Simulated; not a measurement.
The elements of this relaxed trial crystal are hidden behind letters.

```
lattice vectors (Å)
   2.7662    0.0000    0.0000
  -1.3831    2.3956    0.0000
   0.0000    0.0000   13.1123
fractional positions
X 0.0000 0.0000 0.0000
Z 0.3333 0.6667 0.1602
Z 0.6667 0.3333 0.3315
Z 0.6667 0.3333 0.8398
Z 0.3333 0.6667 0.6685
Z 0.0000 0.0000 0.5000
```

All numbers below come from DFT PBE, scalar-relativistic, plane waves, PAW. Settings of the last relaxation (6-atom cell): 420 eV, 12×12×4 k points, Gaussian smearing of 0.10 eV, no spin polarisation.

| Property | Result |
| --- | --- |
| Space group | P-3m1 (No. 164) |
| Conventional cell | a = 2.766 Å, c = 13.112 Å |
| Volume per atom | 14.48 Å³ |
| Density | 19.70 g/cm³ |
| Formation energy | −0.05 eV/atom |
| Gap on the 12×12×4 mesh of the 6-atom cell | 0 eV (a metal) |

Energies are uncorrected and count from the elements' standard states at the same level.

Task: X is a p-block element of period 4 and Z is a d-block element of period 6. Which elements are they?

Result: X = Ga, Z = Ir, so the formula is GaIr5. Density times volume gives a mean mass of 19.70 × 14.48/1.6605 = 171.8 u per atom, and this set has 171.8 u. Ga is surrounded by 6 Ir at 2.64 Å and 6 Ga at 2.77 Å; Ir on a site of symmetry 3m has 3 Ga at 2.64 Å and 9 Ir at 2.76–2.77 Å; Ir on a second site of symmetry 3m is surrounded by 12 Ir at 2.73–2.77 Å; 1 more site not described. Other sets within the hints have nearly the same mass, so mass alone doesn't settle it; this one was computed.

Spin–orbit coupling, which can matter for Ir, is left out. A later test with randomly moved atoms came back to the same energy, though modes that don't fit the test's cell weren't probed.

Wall time of the runs with 6 atoms in the input, where recorded: PBE single point, 4 s; PBE cell relaxation (2 runs), 8.3 to 24 s each. They ran on one thread of AMD EPYC 9R45 (Zen 5). Launch command: `dft run input.yaml --threads 1 --pin off --max-ram 2560MiB --backend cpu --events-out ev --progress --plain --runs-dir out`. The times give a sense of scale, and aren't a controlled comparison. The hosts were shared, and the program was a development build.
